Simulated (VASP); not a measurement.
## HgO in VASP 6.6.1, single-point calculation

INCAR

```
ENCUT = 520
LCHARG = .FALSE.
PREC = Accurate
IBRION = -1
EDIFF = 1E-7
NELM = 53
LASPH = .TRUE.
LWAVE = .FALSE.
SIGMA = 0.02
ALGO = Fast
ISMEAR = -1
GGA = PS
NSW = 0
LREAL = .FALSE.
NBANDS = 16
ISIF = 2
```

KPOINTS

```
KPOINTS created by Atomic Simulation Environment
0
Gamma
10 10 10
0 0 0
```

POSCAR

```
Hg O
 1.0000000000000000
     0.0000000000000000    2.4283474791087816    2.4283474791087816
     2.4283474791087816    0.0000000000000000    2.4283474791087816
     2.4283474791087816    2.4283474791087816    0.0000000000000000
 Hg  O
   1   1
Cartesian
 -0.0000000000000000 -0.0000000000000000  0.0000000000000000
  2.4283474791087816  2.4283474791087816  2.4283474791087816
```

The recommended PBE PAW datasets give the neutral cell 18 valence electrons.

Command

```
mpirun -np 1 vasp_std
```

Problem. How does this run end, and what does it give?

Solution. It converged. Results: gap between bands v and c on the k mesh -1.97 eV (bands overlap: a metal); least direct gap on the k mesh 0.00 eV; pressure -0.8 GPa. Band v is the last that the valence electrons fill when counted band by band, and c is the next.

OSZICAR

```
N       E                     dE             d eps       ncg     rms          rms(c)
DAV:   1     0.114205050156E+03    0.11421E+03   -0.99142E+03  1576   0.112E+03
DAV:   2    -0.443707170310E+01   -0.11864E+03   -0.10758E+03  1696   0.277E+02
DAV:   3    -0.754522341882E+01   -0.31082E+01   -0.30982E+01  1816   0.483E+01
DAV:   4    -0.755277811675E+01   -0.75547E-02   -0.75545E-02  1880   0.232E+00
DAV:   5    -0.755279686556E+01   -0.18749E-04   -0.18749E-04  1872   0.101E-01    0.104E+01
RMM:   6    -0.635795305371E+01    0.11948E+01   -0.28922E+00  1570   0.994E+00    0.106E+01
RMM:   7    -0.619372077825E+01    0.16423E+00   -0.21760E-01  1557   0.345E+00    0.505E+00
RMM:   8    -0.617417327382E+01    0.19548E-01   -0.91597E-02  1624   0.250E+00    0.106E+00
RMM:   9    -0.617069691243E+01    0.34764E-02   -0.31758E-03  1696   0.567E-01    0.196E-01
RMM:  10    -0.617031078343E+01    0.38613E-03   -0.17930E-03  1742   0.262E-01    0.131E-01
RMM:  11    -0.617035695825E+01   -0.46175E-04   -0.42219E-04  1648   0.132E-01    0.930E-02
RMM:  12    -0.617027075095E+01    0.86207E-04   -0.10519E-04  1706   0.651E-02    0.106E-02
RMM:  13    -0.617027144905E+01   -0.69810E-06   -0.12233E-05  1718   0.238E-02    0.488E-03
RMM:  14    -0.617027141570E+01    0.33351E-07   -0.35744E-07  1326   0.460E-03
   1 F= -.61702714E+01 E0= -.61696520E+01  d E =-.123889E-02
```

On sound settings PBEsol gives a gap of -1.97 eV on its mesh and a pressure of -0.7 GPa for the intended cell.

The VASP run behind this (2 atoms in its input) took 22 s (wall time) on one MPI rank of Intel Xeon Platinum 8488C. The host was shared, so the time is rough.
